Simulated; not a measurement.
## Charge transition levels of Ge started on a N site next to H started midway between two neighbours in β-Si3N4 (first site at 0.700, 0.670, 0.417 in fractions of the cell)

Supercell of 43 atoms (a = 7.625 Å, b = 7.625 Å, c = 8.731 Å, α = 90.00°, β = 90.00°, γ = 120.00°), the single k point (¼, ¼, ¼) without its symmetry partners, the program with PAW and plane waves, without spin–orbit coupling. Each charge state was relaxed with PBEsol; other functionals are single points on PBEsol atoms; where several starts ran, each row takes the lowest. The valence top and gap of the host come from its small cell on a dense mesh, with the band extrema sought between the mesh points, lined up by the mean potential. Energies hold the monopole and alignment terms (assumed dielectric constant 8) and put the Fermi level at the host's valence top.

PBEsol (host gap 4.19 eV):

```
charge  energy less that of q = 0 (eV)  moment (μB)  nearest atoms to the placed atom or the middle of the vacant sites (Å)
     0                           0.000  0 (no spin)                                       H 1.65, Si 2.27, Si 2.29, Si 2.43
    −1                           4.519          1.0                                       H 1.67, Si 2.20, Si 2.27, Si 2.56
```

**Question.** Where do the PBEsol transition levels lie? A level (q/q′) is [E(q′) − E(q)]/(q − q′).

**Answer.** Among the charges computed, from the valence top: (0/−1) at 4.52 eV, above the gap.

HSE06 (host gap 5.76 eV):

```tsv
charge	energy less that of q = 0 (eV)	moment (μB)	nearest atoms to the placed atom or the middle of the vacant sites (Å)
0	0.000	0 (no spin)	H 1.65, Si 2.27, Si 2.29, Si 2.43
−1	5.386	1.0	H 1.67, Si 2.20, Si 2.27, Si 2.56
```

**Question.** Where do the HSE06 transition levels lie? A level (q/q′) is [E(q′) − E(q)]/(q − q′).

**Answer.** Among the charges computed, from the valence top: (0/−1) at 5.39 eV.

**Question.** By HSE06 the formation energies against the elements at the valence top are 8.64 eV (q = 0), 14.02 eV (q = −1). Which of these states is stable with the Fermi level 1.44 eV above the valence top?

**Answer.** E(q) + q·E_F gives 8.64 eV (q = 0), 12.58 eV (q = −1), so q = 0 (charges beyond the list could lie lower).

A level within a few tenths of an eV of an edge may be shallow, or near the edge only because that functional's gap is too small. A cell of this size at one k point can't place a shallow carrier.

Each state relaxed from few starts and may have missed a lower structure; the structure can change with the charge, also beyond the atoms listed.

The alignment term reaches 0.50 eV here, and the levels are uncertain by a good part of that.

A level outside the gap means that one of its two charge states isn't stable for a Fermi level in the gap, in this cell.

Time and hardware: 15 of the runs behind this (inputs of 2 to 43 atoms) needed 1.5 to 62 s of wall time each (median 29 s), on 2 to 8 threads of AMD EPYC 7R13 or Arm Neoverse V2 (where recorded), plus one NVIDIA GB300 or H100 GPU for 7 of the runs. Among them: PBEsol single point (6 runs, 2 to 42 atoms), 1.5 to 6.9 s each on 7 to 8 threads, plus one NVIDIA GB300 GPU for 2 of the runs; HSE06 single point (7 runs, 2 to 43 atoms), 2.8 to 52 s each on 2 to 8 threads, plus one NVIDIA GB300 or H100 GPU for 3 of the runs; PBEsol relaxation (43 atoms), 45 s on one NVIDIA H100 GPU, with 2 threads. Launch command of the longest: `dft run in.yaml --threads 2 --pin off --max-ram 20900MiB --runs-dir r --events-out ev --progress --plain --backend cuda --devices 0, --max-vram 18GiB`. This isn't a like-for-like benchmark. Some machines were shared, so the times are rough. The program was a development build.
